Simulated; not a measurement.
# Transmission past a defect: armchair SiC nanoribbon (N = 5, H edges), vacancy of one Si

Aim: how much does this defect scatter, and at which energies?

Program: an electronic-structure code. Level of theory: DFT PBE, plane waves, PAW; relaxation of a wire's period, in the first sound run; inputs show where later runs differ. Results are calculated unless marked as measured.

Most raw output is cut from this account.

In doubt: warnings of the run leave room for a lower electronic state (step 4), so energies may not be the lowest and differences between runs may mislead.

### 1. Starting point

The cell holds 14 atoms: 5 Si, 5 C and 4 H. Cell: a = 15.660 Å, b = 7.000 Å, c = 5.370 Å, α = 90.0°, β = 90.0°, γ = 90.0°. Vacuum lies along a and b. The structure's axis is c.

### 2. Relaxation of atoms and period

Band widths follow the bond lengths, so the wire is relaxed first. The atoms and the third cell vector are free; the box across stays fixed as vacuum. A Fermi-Dirac smearing is set since the result may be a metal. The pressure printed is a third of the stress's trace over the whole box, vacuum included; only the stress along the axis is relaxed.

File input.yaml:

```yaml
crystal:
  lattice:
    - [15.66, 0.0, 0.0]
    - [0.0, 7.0, 0.0]
    - [0.0, 0.0, 5.37]
  atoms:
    - { symbol: Si, position: [0.302027846, 0.5, 0.0] }
    - { symbol: Si, position: [0.500008111, 0.5, 0.0] }
    - { symbol: Si, position: [0.697988376, 0.5, 0.0] }
    - { symbol: C, position: [0.302027846, 0.5, 0.333333333] }
    - { symbol: C, position: [0.500008111, 0.5, 0.333333333] }
    - { symbol: C, position: [0.697988376, 0.5, 0.333333333] }
    - { symbol: H, position: [0.242854974, 0.5, 0.432960894] }
    - { symbol: H, position: [0.757161248, 0.5, 0.432960894] }
    - { symbol: Si, position: [0.401017979, 0.5, 0.5] }
    - { symbol: Si, position: [0.598998243, 0.5, 0.5] }
    - { symbol: C, position: [0.401017979, 0.5, 0.833333333] }
    - { symbol: C, position: [0.598998243, 0.5, 0.833333333] }
    - { symbol: H, position: [0.223499361, 0.5, 0.867783985] }
    - { symbol: H, position: [0.776516861, 0.5, 0.867783985] }
kpoints:
  mp_grid: { grid: [1, 1, 15] }
scf:
  occupations: { method: fermi_dirac, width: 0.05 }
hamiltonian:
  xc: pbe
relax:
  cell: { fix: [a, b, alpha, beta, gamma] }
  max_steps: 60
```

On the command line:

```sh
$ dft run input.yaml --threads 4 --pin off --max-ram 16384MiB --backend cpu --events-out ev --progress --plain --runs-dir out
```

Wall time 19 s (4 threads of Arm Neoverse V2, shared host); peak memory 0.85 GiB.

The steps of the relaxation:

```csv
step,energy less that of the first step (eV),largest force component (eV/Å),pressure (GPa),volume (Å³)
1,0.0000,1.8757,0.13,588.66
2,-0.1735,0.7570,0.03,591.51
3,-0.2052,0.0614,0.12,592.11
4,-0.2055,0.0270,0.07,592.29
5,-0.2056,0.0021,0.09,592.26
6*,-0.2071,0.0025,0.09,592.26
```

Relaxation steps marked * repeat the geometry before them on a plane-wave basis chosen anew for their cell, so energy and pressure can jump there.

The run keeps the 4 symmetry operations that it works with, so distortions that break them were not tested.

```csv
cell as run,before,after,change
c (Å),5.370,5.403,+0.6 %
```

The atoms that moved most (Å, along periodic axes as changes of fractional coordinates times the final cell, across vacuum about the mean position):

```csv
atom,dx,dy,dz,length
Si3,-0.060,0.000,0.041,0.073
Si1,0.060,0.000,0.041,0.073
H7,-0.010,0.000,-0.038,0.039
H8,0.010,0.000,-0.038,0.039
C4,0.025,0.000,-0.014,0.029
C6,-0.025,0.000,-0.014,0.029
H14,0.007,0.000,0.019,0.020
H13,-0.007,0.000,0.019,0.020
```

Numbers from this step:

- cell length along the wire: 5.403 Å

The cell's length comes to 5.403 Å with spin left out.

### 3. Bands of the perfect wire

This step: DFT PBE, plane waves, PAW; channels and complex bands of a perfect wire.

At the relaxed period the Bloch states of the perfect wire are found at each energy: those that move forward count the open channels, and those that decay describe how a disturbance dies away inside the wire itself. An energy step of 0.035 eV is under the 0.039 eV that the program asks for its thermal average at 300 K.

File input.yaml:

```yaml
crystal:
  lattice:
    - [15.66, 0.0, 0.0]
    - [0.0, 7.0, 0.0]
    - [0.0, 0.0, 5.4028416522]
  atoms:
    - { symbol: Si, position: [0.305839606, 0.5, 0.007676056] }
    - { symbol: Si, position: [0.500008111, 0.5, 0.000966042] }
    - { symbol: Si, position: [0.694176616, 0.5, 0.007676056] }
    - { symbol: C, position: [0.303635706, 0.5, 0.330669961] }
    - { symbol: C, position: [0.500008111, 0.5, 0.332718261] }
    - { symbol: C, position: [0.696380516, 0.5, 0.330669961] }
    - { symbol: H, position: [0.242224268, 0.5, 0.425996358] }
    - { symbol: H, position: [0.757791954, 0.5, 0.425996358] }
    - { symbol: Si, position: [0.400863003, 0.5, 0.499695736] }
    - { symbol: Si, position: [0.599153219, 0.5, 0.499695736] }
    - { symbol: C, position: [0.401598366, 0.5, 0.831961249] }
    - { symbol: C, position: [0.598417856, 0.5, 0.831961249] }
    - { symbol: H, position: [0.223021076, 0.5, 0.8712367] }
    - { symbol: H, position: [0.776995146, 0.5, 0.8712367] }
kpoints:
  mp_grid: { grid: [1, 1, 15] }
scf:
  occupations: { method: fermi_dirac, width: 0.05 }
hamiltonian:
  xc: pbe
output:
  transmission:
    e_range: [-1.26, 1.26]
    de: 0.035
    kmesh: [1, 1]
    reduced_basis: true
    leads: [[0, 0]]
basis:
  ecutwfc: "350 eV"
```

It took 3.5 min on 4 threads; peak memory 1.5 GiB.

This step gave:

```yaml
channels_at_the_energy_nearest_the_fermi_level_one_spin: 0
slowest_decay_in_the_lead_at_the_energy_nearest_the_fermi_level: 0.2155 Å⁻¹
band_gap: 2.196 eV
```

Open channels of the lead, one spin against energy, zero at the Fermi level:

```csv
energy (eV),"open channels of the lead, one spin"
-1.26,1
-1.19,1
-1.12,1
-1.05,0
-0.98,0
-0.91,0
-0.84,0
-0.77,0
-0.70,0
-0.63,0
-0.59,0
-0.53,0
-0.46,0
-0.39,0
-0.32,0
-0.24,0
-0.17,0
-0.10,0
-0.04,0
0.00,0
0.04,0
0.10,0
0.17,0
0.24,0
0.32,0
0.39,0
0.46,0
0.53,0
0.59,0
0.63,0
0.70,0
0.77,0
0.84,0
0.91,0
0.98,0
1.05,0
1.12,1
1.19,1
1.26,1
```

The slowest values at each energy, most degenerate partners merged, listed up to 1.5 1/Å. Im kz of the slowest decaying states against energy, zero at the Fermi level:

```csv
energy (eV),decay 1 (Å⁻¹),decay 2 (Å⁻¹),decay 3 (Å⁻¹),decay 4 (Å⁻¹)
-1.26,0.150,0.371,0.378,0.403
-1.16,0.166,0.372,0.380,0.407
-1.05,0.0767,0.179,0.373,0.381
-0.94,0.130,0.189,0.373,0.382
-0.84,0.164,0.198,0.373,0.383
-0.77,0.182,0.203,0.373,0.383
-0.67,0.203,0.208,0.373,0.383
-0.56,0.213,0.220,0.372,0.383
-0.46,0.216,0.234,0.371,0.383
-0.35,0.217,0.244,0.369,0.382
-0.24,0.218,0.253,0.368,0.381
-0.14,0.218,0.259,0.366,0.380
-0.04,0.216,0.263,0.364,0.378
0.00,0.216,0.264,0.363,0.377
0.04,0.215,0.264,0.362,0.376
0.14,0.211,0.265,0.359,0.374
0.24,0.207,0.262,0.356,0.372
0.35,0.201,0.258,0.353,0.369
0.46,0.194,0.250,0.349,0.360
0.56,0.186,0.239,0.343,0.345
0.67,0.176,0.224,0.323,0.340
0.77,0.165,0.203,0.301,0.335
0.84,0.155,0.184,0.284,0.332
0.94,0.139,0.148,0.255,0.326
1.05,0.0860,0.119,0.220,0.321
1.16,0.0925,0.174,0.314,0.334
1.26,0.0493,0.105,0.307,0.328
```

By hand: a barrier of this wire, of length L, would pass T ∝ exp(−2κL) at this energy; with κ = 0.215 Å⁻¹ one decade takes ln 10 / (2κ) = 5.34 Å.

At the computed energy nearest the Fermi level there are 0 channels a spin; the gap is 2.20 eV.

### 4. Relaxation of the scattering region

This step: DFT PBE, plane waves, PAW; relaxation of a junction in a wire, ends held.

System of this step: armchair SiC nanoribbon (N = 5, H edges), vacancy of one Si. The cell holds 97 atoms: 34 Si, 35 C and 28 H. Cell: a = 15.660 Å, b = 7.000 Å, c = 37.820 Å, α = 90.0°, β = 90.0°, γ = 90.0°. Regions: held atoms, 56 atoms (20 Si, 20 C and 16 H); free atoms, 41 atoms (14 Si, 15 C and 12 H). Vacuum lies along a and b. The structure's axis is c.

41 atoms at the defect are free to relax, while 56 stay where the perfect wire has them, so that the ends still repeat as a lead. The cutoff is set under the files' recommended one to save time.

File input.yaml:

```yaml
crystal:
  lattice:
    - [15.66, 0.0, 0.0]
    - [0.0, 7.0, 0.0]
    - [0.0, 0.0, 37.8198915655]
  atoms:
    - { symbol: Si, position: [0.305839606, 0.5, 0.001096579] }
    - { symbol: Si, position: [0.500008111, 0.5, 0.000138006] }
    - { symbol: Si, position: [0.694176616, 0.5, 0.001096579] }
    - { symbol: C, position: [0.303635706, 0.5, 0.047238566] }
    - { symbol: C, position: [0.500008111, 0.5, 0.04753118] }
    - { symbol: C, position: [0.696380516, 0.5, 0.047238566] }
    - { symbol: H, position: [0.242224268, 0.5, 0.060856623] }
    - { symbol: H, position: [0.757791954, 0.5, 0.060856623] }
    - { symbol: Si, position: [0.400863003, 0.5, 0.071385105] }
    - { symbol: Si, position: [0.599153219, 0.5, 0.071385105] }
    - { symbol: C, position: [0.401598366, 0.5, 0.118851607] }
    - { symbol: C, position: [0.598417856, 0.5, 0.118851607] }
    - { symbol: H, position: [0.223021076, 0.5, 0.124462386] }
    - { symbol: H, position: [0.776995146, 0.5, 0.124462386] }
    - { symbol: Si, position: [0.305839606, 0.5, 0.143953722] }
    - { symbol: Si, position: [0.500008111, 0.5, 0.142995149] }
    - { symbol: Si, position: [0.694176616, 0.5, 0.143953722] }
    - { symbol: C, position: [0.303635706, 0.5, 0.190095709] }
    - { symbol: C, position: [0.500008111, 0.5, 0.190388323] }
    - { symbol: C, position: [0.696380516, 0.5, 0.190095709] }
    - { symbol: H, position: [0.242224268, 0.5, 0.203713765] }
    - { symbol: H, position: [0.757791954, 0.5, 0.203713765] }
    - { symbol: Si, position: [0.400863003, 0.5, 0.214242248] }
    - { symbol: Si, position: [0.599153219, 0.5, 0.214242248] }
    - { symbol: C, position: [0.401598366, 0.5, 0.26170875] }
    - { symbol: C, position: [0.598417856, 0.5, 0.26170875] }
    - { symbol: H, position: [0.223021076, 0.5, 0.267319529] }
    - { symbol: H, position: [0.776995146, 0.5, 0.267319529] }
    - { symbol: Si, position: [0.305839606, 0.5, 0.286810865] }
    - { symbol: Si, position: [0.500008111, 0.5, 0.285852292] }
[... 61 atom lines left out ...]
    - { symbol: Si, position: [0.400863003, 0.5, 0.928527962] }
    - { symbol: Si, position: [0.599153219, 0.5, 0.928527962] }
    - { symbol: C, position: [0.401598366, 0.5, 0.975994464] }
    - { symbol: C, position: [0.598417856, 0.5, 0.975994464] }
    - { symbol: H, position: [0.223021076, 0.5, 0.981605243] }
    - { symbol: H, position: [0.776995146, 0.5, 0.981605243] }
magnetization:
  spin_polarized: true
kpoints:
  mp_grid: { grid: [1, 1, 1] }
scf:
  occupations: { method: fermi_dirac, width: 0.1 }
hamiltonian:
  xc: pbe
relax:
  constraints:
    - { sites: [0, 1, 2, 3, 4, 5, 6, 7, 8, 9, 10, 11, 12, 13, 14, 15, 16, 17, 18, 19, 20, 21, 22, 23, 24, 25, 26, 27, 69, 70, 71, 72, 73, 74, 75, 76, 77, 78, 79, 80, 81, 82, 83, 84, 85, 86, 87, 88, 89, 90, 91, 92, 93, 94, 95, 96] }
  f_tol: 0.06
  max_steps: 35
basis:
  ecutwfc: "350 eV"
```

It took 16 min on 4 threads; peak memory 4.4 GiB.

Relaxation path:

```csv
step,energy less that of the first step (eV),largest force component (eV/Å)
1,0.0000,1.1468
2,-0.1291,0.7566
3,-0.2161,0.6728
4,-0.3839,0.8992
5,-0.6309,1.2138
6,-0.9881,1.6435
7,-1.5058,2.2139
8,-2.2675,2.9132
9,-3.2159,3.4949
10,-4.0710,3.5774
11,-4.4980,4.6770
12,-4.9340,0.9812
13,-5.0828,0.2404
14,-5.1456,0.5096
15,-5.1143,0.8094
16,-5.1661,0.2106
17,-5.1701,0.1293
18,-5.1714,0.0422
```

Relaxation step 15 was tried and not accepted.

The atoms that moved most (Å):

```csv
atom,dx,dy,dz,length
H49,2.292,0.005,0.804,2.429
C46,1.632,-0.048,0.197,1.644
H41,0.341,0.003,1.305,1.349
Si43,0.529,0.003,0.497,0.726
C52,-0.155,0.015,0.185,0.242
Si56,-0.170,0.011,0.101,0.198
H54,-0.171,0.011,0.097,0.197
Si44,0.132,-0.003,-0.139,0.192
```

This step gave:

```yaml
energy_at_zero_smearing: -30811.5408 eV
total_moment: 1.745 μB
absolute_moment: 1.942 μB
```

Site moment by element, in μB:

```csv
element,atoms,mean,spread (r.m.s.),least,largest
Si,34,0.002,0.005,-0.001,0.023
C,35,0.013,0.050,-0.002,0.288
H,28,0.000,0.002,-0.005,0.006
```

The atoms farthest from the mean of their element:

```csv
atom,"x, y, z (Å)",site moment (μB)
C52,"6.13, 3.52, 20.89",0.288
C46,"6.42, 3.50, 18.19",0.090
Si43,"5.32, 3.50, 16.75",0.023
Si44,"7.96, 3.50, 16.07",0.020
C48,"10.82, 3.49, 18.02",-0.002
C39,"6.35, 3.50, 15.30",-0.002
C33,"7.84, 3.50, 12.61",0.000
C19,"7.83, 3.50, 7.20",0.000
```

The largest force component on a free atom ends at 0.042 eV/Å, under the limit of 0.06.  2 atoms of the wire itself, hydrogen apart, moved by over 0.45 Å, up to 1.64 Å.

[end of part 1 of 2]

[Logs are printed without paths, hosts, clocks, repeated set-up lines and the standing remarks that a program may print on its own settings, such as how far it seeks lower states.]

[Hosts, paths, dates, database ids (printed as entryN), source tags and the programs' standing remarks are cut or masked in the printed files.]
